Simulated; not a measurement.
## BaO in the rocksalt structure

The computed numbers are results of PBE, scalar-relativistic (no spin polarisation) in a plane-wave PAW code at 420 eV, 10×10×10 k-mesh, Gaussian smearing of 0.05 eV. The datasets are the program's generated set soft_2.

```
Ba O
1.0
     0.00000    2.78682    2.78682
     2.78682    0.00000    2.78682
     2.78682    2.78682    0.00000
Ba O
1 1
Direct
  0.50000 0.50000 0.50000
  0.00000 0.00000 0.00000
```

The compound is reported in the structure type of the start.

The run above is the reference. The same cell was run again with other input settings; several of them aren't fit for production, so the rows show the settings' effect and aren't properties of the material.

```tsv
keys changed	outcome	ΔE (meV/atom)	P (GPa)	gap on the mesh (eV)	cell moment (μB)	largest force component (eV/Å)	SCF iterations	rough core-seconds	new warnings
none (reference)	converged	0.0	0.0	2.10	–	0.000	–	–	–
hamiltonian.dispersion: "d3bj"; hamiltonian.pseudopotentials: {"kind": "nc"}	converged	–	-0.2	1.90	–	0.000	11	1.9	cutoff below recommended
hamiltonian.pseudopotentials: {"kind": "nc", "accuracy": "standard"}	converged	–	-0.1	2.05	–	0.000	11	1.8	cutoff below recommended
scf.occupations.method: "gaussian" → "methfessel_paxton"; scf.occupations.width: 0.05 → 0.01	converged	0.0	0.0	2.10	–	0.000	8	1.6	–
scf.convergence.dr2_threshold: 1e-06; basis.ecutrho_ratio: 4 → 6	converged	0.0	0.0	2.10	–	0.000	7	2.1	force scf threshold loose; stress scf threshold loose
```

These changes also left energy (to 0.1 meV/atom), pressure, gap, moment and forces as in the reference: scf.occupations.method: "gaussian" → "methfessel_paxton"; scf.occupations.width: 0.05 → 0.2; scf.lower_state_search: "light" | scf.lower_state_search: "off" | scf.occupations.width: 0.05 → null; scf.occupations.method: "gaussian" → "tetrahedron_uncorrected".

ΔE is the energy with the smearing extrapolated to zero. It is left out where the change alters the Hamiltonian or the spin treatment. The varied runs start from atomic densities (corrected by the program's trained start where that serves), with the default search for lower states unless a row changes it.

(1) What happens with these changes: kpoints.mp_grid.grid: [10, 10, 10] → [3, 3, 3]?

Answer:

(1) outcome converged, ΔE (meV/atom) 7.2, P (GPa) 0.0, gap on the mesh (eV) 2.73, largest force component (eV/Å) 0.000, SCF iterations 8, rough core-seconds 0.6.

Other pseudopotential files need their own cutoff; where it is too low, pressure and moments show the cutoff and not the files.

The pair part of a dispersion correction pulls inward (a three-body part mostly pushes out), and in metals and ionic crystals with large ions it often overbinds.

Of the reference: Semilocal functionals underestimate band gaps, commonly by a third or more. These numbers lack spin–orbit coupling.

Hardware used for the timed runs behind this: 4 threads of Arm Neoverse V2. The hosts were shared with other jobs. The program was a development build.
